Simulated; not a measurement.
# HfSi: one candidate of a structure search, part 2 of 2

Aim: relax a trial structure of HfSi and see where it ends.

DFT PBE, scalar-relativistic, plane waves, PAW.

### Step 4. Relaxation on the finer mesh

The end of the coarse run is made exact in the group found at a tolerance of 0.06 Å and reduced to its primitive cell.

Contents of input.yaml:

```yaml
crystal:
  lattice:
    - [2.9965801203, 0.0, 0.0]
    - [-1.4982900602, 2.5951145087, 0.0]
    - [0.0, 0.0, 5.3554861388]
  atoms:
    - { symbol: Hf, position: [0.0, 0.0, 0.0] }
    - { symbol: Si, position: [0.0, 0.0, 0.5] }
basis:
  ecutwfc: 420
kpoints:
  mp_grid: { grid: [24, 24, 10] }
hamiltonian:
  xc: pbe
scf:
  occupations: { method: gaussian, width: 0.1 }
output:
  forces: true
  stress: true
  eigenvalues: true
  write_density: true
  write_potential: true
  elf: true
  volumetric_format: npy
relax:
  adjacent_minimum: "off"
  f_tol: 0.01
  max_steps: 80
  cell: { stress_tol: 0.05 }
```

Run with:

```console
$ dft run input.yaml --threads 1 --pin off --max-ram 2560MiB --backend cpu --events-out ev --progress --plain --runs-dir out
```

What it wrote:

```text
Warning: RAYON_NUM_THREADS=1 ignored (pool sized by the plan → 1); use --threads N
Engine: dft, aarch64-unknown-linux-gnu
Pseudopotentials: kind: paw
Pseudopotential: Hf, paw, valence charge 26, recommended cutoff 420 eV (normal), Hf.paw
Pseudopotential: Si, paw, valence charge 4, recommended cutoff 420 eV (normal), Si.paw
Functional definition: PBE
  parameter kappa = 0.804
  parameter beta = 0.06672455060314922
  exchange = pbe_x(kappa = kappa, mu = beta*pi^2/3)
  correlation = pbe_c(beta = beta)
Crystal: 2 atoms, lattice volume = 41.647 Å³
Basis set: ecut = 420 eV, 785 PW (Γ), exchange–correlation on 48×48×72 points (8 copies of the dense FFT grid, shifted against one another)
Bands: 19, of which v1, the nominal top of the filled ones, is band 15 counted from 1 (14 counted from 0)
Symmetry: 24 space group operations
Space group: P6/mmm (ITA 191), of the structure as read, at distance tolerance 3.5e-5 Å
k-points: 366 of 5760
Non-local potential: Hf, projectors of the file, l = 0: 3, l = 1: 2, l = 2: 2, l = 3: 3
Non-local potential: Si, projectors of the file, l = 0: 2, l = 1: 2, l = 2: 2
PAW form: soft (Blöchl's): semilocal exchange-correlation on the pseudo side does not see the compensation charge
PAW one-centre angular grid: Hf, 590 points (default); XC on 64 Gauss nodes
PAW one-centre angular grid: Si, 110 points (default); XC on 64 Gauss nodes
Initial density: superposition of atomic densities (neutral atoms: chi_scale 0, normalization atom), corrected by the library's trained network
Initial wavefunctions: pseudopotential atomic-orbital guess
Functional: x = pbe(κ = 0.804, μ = 0.2195149727645171), c = pbe(β = 0.06672455060314922)
SCF iter   1: F=—  HF=-16356.134372 eV  |F-HF|=—  |Δ(HF+E_count)|=         —  Δρ=4.43e-3  dr2=1.75e-2  ethr=1.77e-3  ⟨swp⟩=5.0  Hψ=30415  notcnv=0
preconditioner: auto → Kerker (q_TF=auto, 2.583 Å⁻¹)  [metal: Δε(μ)=0.004 eV  Ē_g=11.006 eV  σ=0.100 eV  W_gap=0.02  n_scr=10 (ndim 8)  ℏωp=27.0 eV  f_vac=0.000  D(μ)=1.54/eV (n_scr^D=10)]
SCF iter   2: F=—  HF=-16356.132064 eV  |F-HF|=—  |Δ(HF+E_count)|=   2.31e-3  Δρ=2.72e-3  dr2=6.28e-3  ethr=5.85e-5  ⟨swp⟩=1.1  Hψ=9912  notcnv=0
SCF iter   3: F=—  HF=-16356.130497 eV  |F-HF|=—  |Δ(HF+E_count)|=   1.57e-3  Δρ=5.05e-4  dr2=1.09e-4  ethr=2.09e-5  ⟨swp⟩=2.0  Hψ=8283  notcnv=0
SCF iter   4: F=—  HF=-16356.130457 eV  |F-HF|=—  |Δ(HF+E_count)|=   3.98e-5  Δρ=3.02e-4  dr2=4.79e-5  ethr=3.63e-7  ⟨swp⟩=2.1  Hψ=12349  notcnv=0
SCF iter   5: F=—  HF=-16356.130456 eV  |F-HF|=—  |Δ(HF+E_count)|=   1.72e-6  Δρ=1.17e-4  dr2=6.81e-6  ethr=1.60e-7  ⟨swp⟩=2.1  Hψ=11724  notcnv=0
SCF iter   6: F=—  HF=-16356.130453 eV  |F-HF|=—  |Δ(HF+E_count)|=   2.30e-6  Δρ=2.44e-5  dr2=2.76e-7  ethr=2.27e-8  ⟨swp⟩=2.0  Hψ=12199  notcnv=0
SCF iter   7: F=-16356.130453 eV  HF=-16356.130453 eV  |F-HF|=3.49e-10  |Δ(HF+E_count)|=   9.93e-8  Δρ=3.29e-6  dr2=4.79e-9  ethr=3.33e-10  ⟨swp⟩=8.8  Hψ=46791  notcnv=0
SCF 1 converged in 7 iterations: F = -16356.130453 eV  dr2 = 4.79e-9
relax step   1: F+E_penalty+E_count = -16356.13045328 eV  Δ(F+E_penalty+E_count) = +0.000e0 eV  max|allowed force component| = 1.643e-32 eV/Å  Δτ_max = 0.0000 Å  P = -0.484 GPa  Ω = 41.647 Å³  (7 SCF iters, dr2 threshold 1.00e-7 eV, accepted)
Crystal: 2 atoms, lattice volume = 41.523 Å³
Initial density: handed on by an earlier stage of this run
Initial wavefunctions: those handed on with the density
iter 1 solved again at ethr=1.27e-5 eV; its pass at ethr=3.10e-3 eV (dr2=3.82e-3 eV) is discarded
SCF iter   1: F=—  HF=-16356.132185 eV  |F-HF|=—  |Δ(HF+E_count)|=         —  Δρ=2.33e-3  dr2=3.84e-3  ethr=1.27e-5  ⟨swp⟩=1.5  Hψ=39332  notcnv=0
preconditioner: auto → Kerker (q_TF=auto, 2.584 Å⁻¹)  [metal: Δε(μ)=0.004 eV  Ē_g=10.999 eV  σ=0.100 eV  W_gap=0.02  n_scr=10 (ndim 8)  ℏωp=27.0 eV  f_vac=0.000  D(μ)=1.61/eV (n_scr^D=10)]
SCF iter   2: F=—  HF=-16356.131431 eV  |F-HF|=—  |Δ(HF+E_count)|=   7.54e-4  Δρ=1.35e-3  dr2=1.11e-3  ethr=1.27e-5  ⟨swp⟩=1.0  Hψ=6954  notcnv=0
SCF iter   3: F=—  HF=-16356.131163 eV  |F-HF|=—  |Δ(HF+E_count)|=   2.68e-4  Δρ=3.54e-4  dr2=5.88e-5  ethr=3.70e-6  ⟨swp⟩=2.0  Hψ=10935  notcnv=0
SCF iter   4: F=—  HF=-16356.131057 eV  |F-HF|=—  |Δ(HF+E_count)|=   1.05e-4  Δρ=1.66e-4  dr2=1.97e-5  ethr=1.96e-7  ⟨swp⟩=2.0  Hψ=12450  notcnv=0
SCF iter   5: F=—  HF=-16356.131072 eV  |F-HF|=—  |Δ(HF+E_count)|=   1.45e-5  Δρ=4.95e-5  dr2=9.79e-7  ethr=6.57e-8  ⟨swp⟩=2.0  Hψ=10597  notcnv=0
SCF iter   6: F=-16356.131070 eV  HF=-16356.131070 eV  |F-HF|=2.19e-8  |Δ(HF+E_count)|=   1.41e-6  Δρ=1.54e-5  dr2=7.38e-8  ethr=6.67e-10  ⟨swp⟩=11.2  Hψ=66755  notcnv=0
SCF 2 converged in 6 iterations: F = -16356.131070 eV  dr2 = 7.38e-8
relax step   2: F+E_penalty+E_count = -16356.13107012 eV  Δ(F+E_penalty+E_count) = -6.168e-4 eV  max|allowed force component| = 1.315e-31 eV/Å  Δτ_max = 0.0000 Å  P = +0.244 GPa  Ω = 41.523 Å³  energy of the carried Pulay correction = +2.444e-5 eV  (6 SCF iters, dr2 threshold 2.00e-7 eV, accepted)
Crystal: 2 atoms, lattice volume = 41.503 Å³
iter 1 solved again at ethr=3.78e-6 eV; its pass at ethr=3.10e-3 eV (dr2=1.13e-3 eV) is discarded
SCF iter   1: F=—  HF=-16356.133174 eV  |F-HF|=—  |Δ(HF+E_count)|=         —  Δρ=1.22e-3  dr2=1.34e-3  ethr=3.78e-6  ⟨swp⟩=2.0  Hψ=38254  notcnv=0
preconditioner: auto → Kerker (q_TF=auto, 2.585 Å⁻¹)  [metal: Δε(μ)=0.004 eV  Ē_g=11.008 eV  σ=0.100 eV  W_gap=0.02  n_scr=10 (ndim 8)  ℏωp=27.0 eV  f_vac=0.000  D(μ)=1.56/eV (n_scr^D=10)]
SCF iter   2: F=—  HF=-16356.132946 eV  |F-HF|=—  |Δ(HF+E_count)|=   2.28e-4  Δρ=6.79e-4  dr2=3.38e-4  ethr=3.78e-6  ⟨swp⟩=1.0  Hψ=6959  notcnv=0
SCF iter   3: F=—  HF=-16356.132853 eV  |F-HF|=—  |Δ(HF+E_count)|=   9.28e-5  Δρ=1.41e-4  dr2=1.15e-5  ethr=1.13e-6  ⟨swp⟩=2.5  Hψ=11532  notcnv=0
SCF iter   4: F=—  HF=-16356.132863 eV  |F-HF|=—  |Δ(HF+E_count)|=   1.03e-5  Δρ=8.14e-5  dr2=3.91e-6  ethr=3.82e-8  ⟨swp⟩=2.0  Hψ=12421  notcnv=0
SCF iter   5: F=—  HF=-16356.132861 eV  |F-HF|=—  |Δ(HF+E_count)|=   1.87e-6  Δρ=2.82e-5  dr2=4.58e-7  ethr=1.30e-8  ⟨swp⟩=2.1  Hψ=11245  notcnv=0
SCF iter   6: F=-16356.132861 eV  HF=-16356.132861 eV  |F-HF|=8.94e-9  |Δ(HF+E_count)|=   1.06e-7  Δρ=5.52e-6  dr2=1.51e-8  ethr=6.67e-10  ⟨swp⟩=8.6  Hψ=46591  notcnv=0
SCF 3 converged in 6 iterations: F = -16356.132861 eV  dr2 = 1.51e-8
  Residual-converged pass: ⟨swp⟩=1.0  Hψ=8421  notcnv=0  max |occ|·‖R‖ = 7.1e-9 eV (tolerance 1.0e-8 eV)  dr2=1.51e-8  dr2_onsite=1.09e-8  max |Δocc| = 2.7e-10
relax step   3: F+E_penalty+E_count = -16356.13286096 eV  Δ(F+E_penalty+E_count) = -1.791e-3 eV  max|allowed force component| = 5.341e-32 eV/Å  Δτ_max = 0.0000 Å  P = +0.028 GPa  Ω = 41.503 Å³  energy of the carried Pulay correction = +2.603e-5 eV  (6 SCF iters, dr2 threshold 2.00e-7 eV, accepted)
Crystal: 2 atoms, lattice volume = 41.527 Å³
iter 1 solved again at ethr=3.77e-8 eV; its pass at ethr=3.10e-3 eV (dr2=1.13e-5 eV) is discarded
SCF iter   1: F=—  HF=-16356.132844 eV  |F-HF|=—  |Δ(HF+E_count)|=         —  Δρ=7.80e-5  dr2=1.16e-5  ethr=3.77e-8  ⟨swp⟩=2.0  Hψ=37622  notcnv=0
preconditioner: auto → Kerker (q_TF=auto, 2.584 Å⁻¹)  [metal: Δε(μ)=0.005 eV  Ē_g=11.005 eV  σ=0.100 eV  W_gap=0.03  n_scr=10 (ndim 8)  ℏωp=27.0 eV  f_vac=0.000  D(μ)=1.58/eV (n_scr^D=10)]
SCF iter   2: F=—  HF=-16356.132864 eV  |F-HF|=—  |Δ(HF+E_count)|=   2.01e-5  Δρ=3.89e-5  dr2=2.57e-6  ethr=3.77e-8  ⟨swp⟩=1.0  Hψ=6954  notcnv=0
SCF iter   3: F=—  HF=-16356.132861 eV  |F-HF|=—  |Δ(HF+E_count)|=   3.32e-6  Δρ=8.83e-6  dr2=5.21e-8  ethr=8.55e-9  ⟨swp⟩=2.4  Hψ=10513  notcnv=0
SCF iter   4: F=—  HF=-16356.132861 eV  |F-HF|=—  |Δ(HF+E_count)|=   5.93e-8  Δρ=5.20e-6  dr2=1.09e-8  ethr=2.53e-11  ⟨swp⟩=8.6  Hψ=45566  notcnv=0
SCF iter   5: F=-16356.132861 eV  HF=-16356.132861 eV  |F-HF|=8.82e-10  |Δ(HF+E_count)|=   2.67e-9  Δρ=1.30e-6  dr2=7.08e-10  ethr=2.53e-11  ⟨swp⟩=7.0  Hψ=38475  notcnv=0
SCF 4 converged in 5 iterations: F = -16356.132861 eV  dr2 = 7.08e-10
relax step   4: F+E_penalty+E_count = -16356.13286082 eV  Δ(F+E_penalty+E_count) = +1.404e-7 eV  max|allowed force component| = 5.177e-31 eV/Å  Δτ_max = 0.0000 Å  P = -0.011 GPa  Ω = 41.527 Å³  energy of the carried Pulay correction = +2.202e-5 eV  (5 SCF iters, dr2 threshold 7.58e-9 eV, accepted)
Initial wavefunctions: pseudopotential atomic-orbital guess (no wavefunctions were taken with the density)
iter 1 solved again at ethr=2.43e-8 eV; its pass at ethr=3.10e-3 eV (dr2=7.28e-6 eV) is discarded
SCF iter   1: F=—  HF=-16356.132821 eV  |F-HF|=—  |Δ(HF+E_count)|=         —  Δρ=5.47e-6  dr2=3.48e-9  ethr=2.43e-8  ⟨swp⟩=3.2  Hψ=51540  notcnv=0
preconditioner: auto → Kerker (q_TF=auto, 2.584 Å⁻¹)  [metal: Δε(μ)=0.004 eV  Ē_g=11.005 eV  σ=0.100 eV  W_gap=0.02  n_scr=10 (ndim 8)  ℏωp=27.0 eV  f_vac=0.000  D(μ)=1.58/eV (n_scr^D=10)]
SCF iter   2: F=—  HF=-16356.132840 eV  |F-HF|=—  |Δ(HF+E_count)|=   1.93e-5  Δρ=3.27e-6  dr2=2.25e-9  ethr=1.16e-11  ⟨swp⟩=3.2  Hψ=16763  notcnv=0
SCF iter   3: F=—  HF=-16356.132840 eV  |F-HF|=—  |Δ(HF+E_count)|=  8.84e-10  Δρ=1.99e-6  dr2=4.97e-10  ethr=7.49e-12  ⟨swp⟩=2.1  Hψ=11304  notcnv=0
SCF iter   4: F=—  HF=-16356.132840 eV  |F-HF|=—  |Δ(HF+E_count)|=   1.24e-9  Δρ=2.61e-7  dr2=4.51e-11  ethr=1.66e-12  ⟨swp⟩=2.5  Hψ=11923  notcnv=0
SCF iter   5: F=-16356.132840 eV  HF=-16356.132840 eV  |F-HF|=3.64e-12  |Δ(HF+E_count)|=  1.82e-12  Δρ=1.43e-7  dr2=1.15e-11  ethr=1.00e-12  ⟨swp⟩=5.4  Hψ=30573  notcnv=0
SCF 5 converged in 5 iterations: F = -16356.132840 eV  dr2 = 1.15e-11
relax step   5: F+E_penalty+E_count = -16356.13283991 eV  Δ(F+E_penalty+E_count) = +2.092e-5 eV  max|allowed force component| = 1.019e-30 eV/Å  Δτ_max = 0.0000 Å  P = -0.011 GPa  Ω = 41.527 Å³  stress off target by 1.21e-2 GPa  SCF on the basis re-selected at this cell (its energy is not comparable with the rows above)  (5 SCF iters)
basis re-selected at this cell: Δ(F+E_penalty+E_count) = +2.092e-5 eV, ΔP = +0.000 GPa vs the last step (what re-selecting the basis moved, of the pressure what is left beyond the Pulay correction that the steps carried, after the strain that the cell walked since its last selection, with what the two solves' SCF thresholds leave and, on support functions, any second-order correction that the steps lacked; it is no measure of the basis error at this ecutwfc). This SCF's stress stands 1.21e-2 GPa from its target on what of the cell is left free (relax.cell.stress_tol is 5.00e-2 GPa) and its largest allowed force component is 1.02e-30 eV/Å (relax.f_tol is 1.00e-2 eV/Å): within both
SCF converged after 5 iterations
Free energy (F): -16356.132840 eV
Harris-Foulkes:  -16356.132840 eV  (|F-HF|=3.64e-12)
Internal energy: -16356.124956 eV  (E = F + TS)
E sigma→0 (E₀):  -16356.128898 eV
Entropy (-TS):   -0.007884 eV (-3.942 meV/atom)
Fermi energy:    13.982494 eV
--- Per-component energies (eV) ---
  E_band       = -81.027550
  E_kinetic    = 464.327627
  E_local      = -7255.904123  (includes V_loc(G=0)·N_el)
  E_nonlocal   = -1218.103285
  E_hartree    = 3411.194831
  E_xc         = -355.266417
  E_vxc        = -312.827798  (∫ρ·V_xc dr)
  E_paw        = -7440.263592  (= ΣΔE_a)
  E_vpaw       = 1419.090494  (= ΣTr[D̂ρ^β])
  E_aug_tail   = 0.000007  (compensation charges beyond the density's cutoff)
  E_ewald      = -3962.110004
  E_smearing   = -0.007884  (= −TS)
  E_closure    = 0.000000  (closes the sum)
  Σ components = -16356.132840   (vs F -16356.132840, Δ=0.00e0)
--- Forces (eV/Å), atoms counted from 1 ---
  atom   1  Hf     0.00000000     0.00000000     0.00000000
  atom   2  Si     0.00000000     0.00000000     0.00000000
  max |Σ_I F_I| component: 2.17e-30 eV/Å
--- Stress (GPa, compression-positive) ---
       -0.010641       0.000000       0.000000
        0.000000      -0.010641       0.000000
        0.000000       0.000000      -0.012132
  P = ⅓ Tr σ = -0.0111 GPa (-0.111 kbar)
--- Band table (eV; the first three rows and the last of 366) ---
  k-point 0: bands = ["-47.8720", "-16.6815", "-16.0569", "-16.0569", "2.1302", "2.1779", "2.1779", "2.1797", "2.2274", "2.2274", "2.2658", "3.2884", "9.4247", "10.7975", "15.6757", "15.6757", "15.8617", "18.6011", "18.6011"]
  k-point 1: bands = ["-47.8720", "-16.6819", "-16.0569", "-16.0569", "2.1302", "2.1779", "2.1779", "2.1787", "2.2274", "2.2274", "2.2658", "3.3402", "9.1684", "10.8908", "15.6776", "15.6776", "16.1060", "18.5423", "18.5423"]
  k-point 2: bands = ["-47.8720", "-16.6831", "-16.0569", "-16.0569", "2.1302", "2.1764", "2.1779", "2.1779", "2.2274", "2.2274", "2.2658", "3.4852", "8.6125", "11.0357", "15.6825", "15.6825", "16.7478", "18.4064", "18.4064"]
  k-point 365: bands = ["-47.7804", "-16.7584", "-16.7584", "-16.5097", "2.1570", "2.1906", "2.1906", "2.1919", "2.1919", "2.2158", "2.2328", "9.3988", "10.8990", "10.8990", "12.2102", "13.8653", "13.8653", "16.4820", "16.4820"]
--- Relaxed structure (4 steps of the walk, 4 accepted, 1 SCFs on fresh bases) ---
  F+E_penalty+E_count = -16356.13283991 eV   max|allowed force component| = 1.019e-30 eV/Å   (the final SCF, on the basis selected at the relaxed cell)
  cell:  # Å, volume = 41.5273 Å³
    - [3.0029161243192006, 2.8928472586505273e-11, 0.0]
    - [-1.5014580621846534, 2.600601649079873, 0.0]
    - [0.0, 0.0, 5.317616391718256]
  atoms:
    - { symbol: Hf, position: [5.39221033731466e-38, 2.415809854757501e-38, 0.0] }
    - { symbol: Si, position: [-5.392210337314661e-38, -2.415809854757501e-38, 0.5] }
```

Wall time 89 s (1 thread of Arm Neoverse V1, shared host); peak memory 0.53 GiB.

Relaxation path:

```
step  energy from step 1 (eV/cell)  largest force component (eV/Å)  pressure (GPa)  volume (Å³)
   1                        0.0000                          0.0000           -0.48        41.65
   2                       -0.0006                          0.0000            0.24        41.52
   3                       -0.0024                          0.0000            0.03        41.50
   4                       -0.0024                          0.0000           -0.01        41.53
   5                       -0.0024                          0.0000           -0.01        41.53
```

Step 1 is the start. Step 5 repeats the geometry before it on a plane-wave basis chosen anew for that cell, so its energy need not be comparable with the rows above.

|  | before | after | change |
| --- | --- | --- | --- |
| a (Å) | 2.997 | 3.003 | +0.2 % |
| b (Å) | 2.997 | 3.003 | +0.2 % |
| c (Å) | 5.355 | 5.318 | -0.7 % |
| volume (Å³/atom) | 20.82 | 20.76 | -0.3 % |
| shortest distance (Å) | 2.678 | 2.659 | -0.7 % |
| space group (0.01 Å) | P6/mmm | P6/mmm | same |

Forces and stress were held to the start's 24 operations: a distortion of lower symmetry was not tested.

Density in a lattice plane of the grid's cell (edges 3.00 and 5.32 Å, at 0.000 of the third edge), which holds Hf and Si.

Ten even steps from '0' (0.05 e/Å³) to '9' (35.56 e/Å³):
```
75310000000135
32100000000012
00000000000000
00000000000000
00000000000000
00000000000000
00000000000000
00000000000000
00000000000000
00000000000000
00000000000000
00000000000000
00000000000000
00000000000000
00000000000000
00000000000000
00000000000000
32100000000012
75310000000135
98410000000148
```
Columns run along the first of these edges and rows up along the second, over one cell in 14 and 20 even steps from the bottom left corner. Atoms in the plane (fractional): Hf at (0.00, 0.00), Si at (1.00, 0.50).

ELF in the same plane.

Ten even steps from ' ' (0.11) to '@' (0.86):
```
@@@@@@##==....::....==##@@@@
@@@@##==..  ..::..  ..==##@@
****--..    ..::..    ..--**
::::..      ..::..      ..::
======--::::::::::::::--====
@@@@@@##**==::::::==**##@@@@
@@@@@@@@##++--::--++##@@@@@@
####%%%%%%**--::--**%%%%%%##
++++++**##**==--==**##**++++
%%++==++##**==--==**##++==++
++++++**##**==--==**##**++++
####%%%%%%**--::--**%%%%%%##
@@@@@@@@##++--::--++##@@@@@@
@@@@@@##**==::::::==**##@@@@
======--::::::::::::::--====
::::..      ..::..      ..::
****--..    ..::..    ..--**
@@@@##==..  ..::..  ..==##@@
@@@@@@##==....::....==##@@@@
%%@@@@%%++::..::..::++%%@@@@
```
Columns run along the first of these edges and rows up along the second, over one cell in 14 and 20 even steps from the bottom left corner. Atoms in the plane (fractional): Hf at (0.00, 0.00), Si at (1.00, 0.50).

Both are smooth fields of the valence electrons: close to the nuclei they are not physical.

The highest ELF values outside the cores: 0.89 on the Si–Hf line, 0.9 Å from Si; 0.60 between the atoms, 1.6 Å from Hf.

### Step 5. Changing settings: accuracy low, ecutwfc left out

Contents of input.yaml:

```yaml
crystal:
  lattice:
    - [3.0029161243, 0.0, 0.0]
    - [-1.5014580622, 2.6006016491, 0.0]
    - [0.0, 0.0, 5.3176163917]
  atoms:
    - { symbol: Hf, position: [0.0, 0.0, 0.0] }
    - { symbol: Si, position: [0.0, 0.0, 0.5] }
kpoints:
  mp_grid: { grid: [24, 24, 10] }
hamiltonian:
  xc: pbe
scf:
  occupations: { method: gaussian, width: 0.1 }
output:
  forces: true
  eigenvalues: true
  stress: true
accuracy: low
```

Run with:

```console
$ dft run input.yaml --threads 1 --pin off --max-ram 2560MiB --backend cpu --events-out ev --progress --plain --runs-dir out
```

What it wrote (excerpt; [...] marks lines left out):

```text
Warning: RAYON_NUM_THREADS=1 ignored (pool sized by the plan → 1); use --threads N
[...]
[... 4 set-up lines as earlier in the session ...]
[...]
Crystal: 2 atoms, lattice volume = 41.527 Å³
Basis set: ecut = 420 eV, 785 PW (Γ), exchange–correlation on 48×48×72 points (8 copies of the dense FFT grid, shifted against one another)
Bands: 19, of which v1, the nominal top of the filled ones, is band 15 counted from 1 (14 counted from 0)
[... 2 set-up lines as earlier in the session ...]
k-points: 366 of 5760
[...]
SCF iter   1: F=—  HF=-16356.137200 eV  |F-HF|=—  |Δ(HF+E_count)|=         —  Δρ=4.59e-3  dr2=1.86e-2  ethr=1.77e-3  ⟨swp⟩=5.0  Hψ=30463  notcnv=0
[...]
the search or the solves at the SCF's close seem to have found levels that the self-consistency loop had missed (the run counts 1). By its estimate they hold under 1e-12 electrons; where the run keeps them, the occupations were computed again with them
[...]
SCF converged after 7 iterations
Free energy (F): -16356.132840 eV
[...]
E sigma→0 (E₀):  -16356.128898 eV
Entropy (-TS):   -0.007884 eV (-3.942 meV/atom)
Fermi energy:    13.982475 eV
[...]
--- Forces (eV/Å), atoms counted from 1 ---
  atom   1  Hf     0.00000000    -0.00000000     0.00000000
  atom   2  Si    -0.00000000     0.00000000     0.00000000
[...]
--- Stress (GPa, compression-positive) ---
       -0.010565      -0.000000       0.000000
       -0.000000      -0.010565      -0.000000
        0.000000      -0.000000      -0.012386
  P = ⅓ Tr σ = -0.0112 GPa (-0.112 kbar)
--- Band table (eV; the first three rows and the last of 366) ---
  k-point 0: bands = ["-47.8720", "-16.6815", "-16.0569", "-16.0569", "2.1300", "2.1777", "2.1777", "2.1795", "2.2272", "2.2272", "2.2656", "3.2884", "9.4246", "10.7975", "15.6757", "15.6757", "15.8617", "18.6010", "18.6010"]
[...]
```

It took 18 s on 1 thread of Arm Neoverse V1, shared host; peak memory 0.49 GiB.

| run | ending | energy change | pressure (GPa) | gap (eV) | force (eV/Å) | cycles | time |
| --- | --- | --- | --- | --- | --- | --- | --- |
| step 4 | converged | 0 | 0.0 | 0.00 | 0.00 | - | 89 s |
| variant | converged | 0.0 meV/atom | 0.0 | 0.00 | 0.00 | 7 | 18 s |

The changed keys (accuracy and ecutwfc) make no visible difference here (energy 0.0 meV/atom).

### Step 6. Summary of results

The summary covers parts 1 to 2. Changes of volume or cell count from the first structure of part 1.

```
                              quantity                                                                       value
symmetry at the end (tolerance 0.05 Å)                                                space group P6/mmm (No. 191)
                     conventional cell  a = 3.003 Å, b = 3.003 Å, c = 5.318 Å, α = 90.00°, β = 90.00°, γ = 120.00°
                                volume                                                               20.76 Å³/atom
              energy over the elements                                                               +0.52 eV/atom
                       gap on the mesh                                                                none (metal)
```

What this shows: The space group P6/mmm (No. 191) is kept, and the volume per atom grows by 2.4 % from the first guess. With a positive formation energy it can't be a ground state. No finished test with a distortion of lower symmetry is shown, so the end may be a saddle point. Spin-orbit coupling is left out for Hf.
